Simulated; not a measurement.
CrCuO2, a known structure type with other elements, at an estimated volume

```
CELL_PARAMETERS angstrom
1.59563 2.76372 0.00000
-1.59563 2.76372 0.00000
0.00000 0.00000 10.28344
ATOMIC_POSITIONS crystal
Cr 0.00000 0.00000 0.00000
Cr 0.00000 0.00000 0.50000
O 0.33330 0.33340 0.09050
O 0.66660 0.66670 0.59050
O 0.33330 0.33340 0.40950
O 0.66670 0.66670 0.90950
Cu 0.33330 0.33340 0.25000
Cu 0.66660 0.66670 0.75000
```

Level: r2SCAN, with U_eff = 4.22 eV on Cr d, U_eff = 1.93 eV on Cu d (all-electron-ortho-atomic projectors), collinear spin; 500 eV; 8×8×3 Γ-centred mesh; fermi-dirac occupations (width 0.0354 eV); the program, fixed geometry.

Magnetic state (reached from a saved solution, and it need not be the lowest): Cr1 up, Cr2 up.

Q: What is the character of the valence top and the conduction bottom?

A: Within 0.7 eV of the edges, the states project mainly on Cu d (57 %), O p (22 %) and Cu s (16 %) below the gap and on Cr d (67 %) and O p (17 %) above it.

Q: Which atom feels the largest force, and which way?

A: The largest is on O5 (and as large on other atoms): 4.97 eV/Å, components (0.00, 0.00, 4.97). It makes 180° with the line to a nearest neighbour, Cu7 at 1.64 Å, pointing away from it.

Q: Describe some of the short contacts.

A: O–Cu at 1.64 Å: least valence density 1.45 e/Å³ and ELF 0.39 there. Cr–O at 2.06 Å: least valence density 0.50 e/Å³ and ELF 0.11 there. Both are smooth PAW fields, read partly inside the augmentation spheres.

Q: Metal or insulator? Give the gap.

A: The gap is 1.44 eV, indirect or between spins (the least direct gap found is 1.81 eV).

Q: Is the cell too large or too small?

A: The pressure is 12.5 GPa (compression positive), so with the atoms held at these fractions the cell would first expand; the forces are large, so a full relaxation may end otherwise. The principal stresses -11.7, -11.7, 60.7 GPa differ, so its shape would change too.

Origin: a known structure type with other elements, at an estimated volume, so it need not be a known compound. Caveats: atoms or cell far from equilibrium.

The run behind this (8 atoms in its input) took 12 min of wall time on one thread (processor not recorded). The program was a development build.
